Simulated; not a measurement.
Computed with DFT PBE, scalar-relativistic, plane waves, PAW. All cells share a 420 eV cutoff and Γ-centred k meshes spaced at most about 0.3 Å⁻¹ (about 0.25 or finer for metals, 2π included). No spin polarisation.

These are static total energies at zero pressure.

Two forms of Na2Sb were relaxed alike.

A.

```
CELL_PARAMETERS angstrom
5.41147 0.00000 0.00000
0.00000 5.41147 0.00000
0.00000 0.00000 3.45691
ATOMIC_POSITIONS crystal
Na 0.50000 0.00000 0.50000
Na 0.00000 0.50000 0.50000
Sb 0.00000 0.00000 0.00000
```

B.

```
CELL_PARAMETERS angstrom
0.00000 3.70757 3.70757
3.70757 0.00000 3.70757
3.70757 3.70757 0.00000
ATOMIC_POSITIONS crystal
Na 0.25000 0.25000 0.25000
Na 0.75000 0.75000 0.75000
Sb 0.50000 0.50000 0.50000
```

Question: Which would you expect to be lower, and how large is the difference?

Answer: A is lower, by 122 meV/atom. A has space group P4/mmm (No. 123), 33.7 Å³/atom and no gap on its mesh; B has the anti-fluorite type, space group Fm-3m (No. 225), 34.0 Å³/atom and no gap. In A, Na has 4 Sb at 3.21 Å, 2 Na at 3.46 Å and 4 Na at 3.83 Å; around Sb lie 8 Na at 3.21 Å and 2 Sb at 3.46 Å. In B, Na has 4 Sb at 3.21 Å and 6 Na at 3.71 Å; Sb has 8 Na at 3.21 Å. Both come from invented guesses.

Spin–orbit coupling, which can matter for Sb, is left out. Cells relaxed within their symmetry can be saddle points.
